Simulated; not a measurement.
## Computed properties of HfTi₃O₈ (cubic fluorite sites, Cmmm)

All numbers come from a plane-wave code. These are computed values for a non-magnetic cell that may be hypothetical; none is a measurement.

HfTi₃O₈ on the sites of the cubic fluorite structure (relaxed group Cmmm), relaxed with r2SCAN. Space group Cmmm (No. 65), orthorhombic; a = 6.851 Å, b = 9.731 Å, c = 3.454 Å in the conventional setting, 9.60 Å³ an atom. Hf is surrounded by 8 O at 2.15–2.16 Å; O is surrounded by 4 Ti at 2.10–2.11 Å; O is surrounded by 2 Ti at 2.07 Å and 2 Hf at 2.15 Å; Ti is surrounded by 8 O at 2.07–2.11 Å; O is surrounded by 3 Ti at 2.07–2.10 Å and 1 Hf at 2.16 Å; Ti is surrounded by 8 O at 2.07–2.10 Å.

```
Hf O Ti
1.0
     3.42543   -4.86556    0.00000
     3.42543    4.86556    0.00000
     0.00000    0.00000    3.45450
Hf O Ti
1 8 3
Direct
  0.00000 0.00000 0.00000
  0.37740 0.62260 0.50000
  0.13098 0.86902 0.50000
  0.86945 0.61456 0.00000
  0.61456 0.86945 0.00000
  0.38544 0.13055 0.00000
  0.13055 0.38544 0.00000
  0.86902 0.13098 0.50000
  0.62260 0.37740 0.50000
  0.50000 0.00000 0.50000
  0.00000 0.50000 0.50000
  0.50000 0.50000 0.00000
```

Relaxed lattice by functional, symmetry kept:

| functional | k mesh | a (Å) | b (Å) | c (Å) | volume (Å³/atom) |
| --- | --- | --- | --- | --- | --- |
| PBE | 4×4×6 | 6.902 | 9.806 | 3.482 | 9.82 |
| r2SCAN | 4×4×6 | 6.851 | 9.731 | 3.454 | 9.60 |
| PBEsol | 4×4×6 | 6.826 | 9.700 | 3.444 | 9.50 |

Band edges at fixed r2SCAN geometry:

| level | k mesh | gap (eV) | kind | edges | least direct gap (eV) |
| --- | --- | --- | --- | --- | --- |
| PBE | 6×6×8 | 1.27 | direct | Γ | 1.27 |
| PBE+SOC | 6×6×8 | 1.27 | direct | Γ | 1.27 |
| r2SCAN | 6×6×8 | 1.63 | direct | Γ | 1.63 |
| HSE06 | 4×4×4 | 2.74 | indirect | (0.497, -0.497, -1/2) → Γ | 2.78 |
| PBE0 | 4×4×4 | 3.46 | indirect | T → Γ | 3.50 |

PBE, PBE+SOC: smearing of 0.02 eV; the others have fixed occupations.
Wave cutoffs: 420 eV, 500 eV (r2SCAN).
Points off the special ones are mesh points or PBE's searched band edges, reused at the other levels.

HSE06 gives an indirect gap of 2.74 eV, from k = (0.497, -0.497, -1/2) to Γ; the least direct gap is 2.78 eV at Γ. Spin-orbit coupling changes the PBE gap by 0.00 eV, to 1.27 eV.

r2SCAN covers 24 % of the step from PBE to HSE06. For gaps to 0.1 eV, spin-orbit coupling (up to 0.01 eV here) can be left out. Direct and least gap lie within 0.04 eV at some levels, so the kind of gap isn't settled.

r2SCAN (ground state on 4×4×6): The clamped-ion dielectric constant comes out as 7.80, 7.81 and 8.00 along x, y and z. Born charges, averaged over directions: Hf +5.68, O -3.18 to -3.05, Ti +6.36 to +6.47 e. The program notes that the ground state's band table doesn't vouch for all the bands that the response reads.

On the PBEsol cell (a = 6.826 Å, b = 9.700 Å, c = 3.444 Å), with PBEsol: 7 optical levels at Γ are imaginary (348i, 176i, 156i, 153i, 133i, 130i, 63i cm⁻¹, printed negative), so this structure is unstable at this level. By the program's warning the force constants, and with them frequencies and ε⁰, aren't converged on this mesh. ε∞: 8.75 along x and y, 8.95 along z. Born charges, averaged over directions: Hf +5.74, O -3.24 to -3.11, Ti +6.50 to +6.59 e. The program notes that the ground state's band table doesn't vouch for all the bands that the response reads.

Only the levels marked +SOC include spin-orbit coupling.

Coordinates of k points refer to the reciprocal vectors of the primitive cell of the runs.

The meshes of the hybrids are coarse, so their gaps aren't converged to the digits shown.

Time and hardware: 10 timed runs behind this took 31 s to 3.1 min of wall time each (median 60 s), on one NVIDIA H100 GPU, with 2 threads of AMD EPYC 7R13 (Zen 3). Among them: PBE band structure, 31 s; r2SCAN relaxation, 31 s; PBEsol relaxation, 42 s; PBE relaxation, 58 s; PBE0 single point, 2.1 min; HSE06 single point, 3.1 min. The times give a sense of scale, and aren't a controlled comparison. The hosts were shared, and the program was a development build.
